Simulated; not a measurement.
All numbers below come from DFT PBE, scalar-relativistic, plane waves, PAW. All cells share a 420 eV cutoff and Γ-centred k meshes spaced about 0.3 Å⁻¹ or finer (0.25 for metals, 2π included). No spin polarisation in the final relaxations.

These are static total energies at zero pressure. All come from trial cells, and lower structures may exist.

Question: These unrelaxed guesses for Ta₂Al₅ are each relaxed within their symmetry. Order them by the energy at which they end, lowest first.
A.

```
CELL_PARAMETERS angstrom
3.23238 -4.10815 0.00000
3.23238 4.10815 0.00000
0.00000 0.00000 4.33605
ATOMIC_POSITIONS crystal
Ta 0.64864 0.35136 0.50000
Ta 0.35136 0.64864 0.50000
Al 0.26013 0.03766 0.00000
Al 0.73987 0.96234 0.00000
Al 0.96234 0.73987 0.00000
Al 0.03766 0.26013 0.00000
Al 0.50000 0.50000 0.00000
```

B.

```
CELL_PARAMETERS angstrom
8.92000 0.00000 0.00000
0.00000 8.92000 0.00000
0.00000 0.00000 2.67500
ATOMIC_POSITIONS crystal
Ta 0.68000 0.82000 0.50000
Ta 0.32000 0.18000 0.50000
Ta 0.82000 0.32000 0.50000
Ta 0.18000 0.68000 0.50000
Al 0.50000 0.00000 0.00000
Al 0.93600 0.79600 0.00000
Al 0.06400 0.20400 0.00000
Al 0.29600 0.43600 0.00000
Al 0.70400 0.56400 0.00000
Al 0.00000 0.50000 0.00000
Al 0.20400 0.93600 0.00000
Al 0.79600 0.06400 0.00000
Al 0.43600 0.70400 0.00000
Al 0.56400 0.29600 0.00000
```

C.

```
CELL_PARAMETERS angstrom
4.39500 -1.96500 0.00000
4.39500 1.96500 0.00000
-0.87822 0.00000 6.14759
ATOMIC_POSITIONS crystal
Ta 0.42860 0.42860 0.28570
Ta 0.57140 0.57140 0.71430
Al 0.85710 0.85710 0.57140
Al 0.71430 0.71430 0.14290
Al 0.14290 0.14290 0.42860
Al 0.28570 0.28570 0.85710
Al 0.00000 0.00000 0.00000
```

Answer: C (ends in C2/m, 0 meV/atom), B (ends in P4/mbm, 29 meV/atom), A (ends in Cmmm, 80 meV/atom).

Spin–orbit coupling, which can matter for Ta, is left out. With atoms moved at random, Cmmm (by 33 meV/atom) fell into a lower structure; C2/m came back. Without a clear test, and held by symmetry: P4/mbm. Some structure types and database cells were kept out of the candidates from the start, so a known form may be missing.

Cost: 6 of the runs behind this (PBE cell relaxation; inputs of 7 to 14 atoms) took 26 s to 2.5 min of wall time each (median 74 s), on one thread of Intel Xeon Platinum 8259CL (Skylake/Cascade Lake). Launch command: `dft run input.yaml --threads 1 --pin off --max-ram 2560MiB --backend cpu --events-out ev --progress --plain --runs-dir out`. The hosts were shared, so the times are rough. The program was a development build.
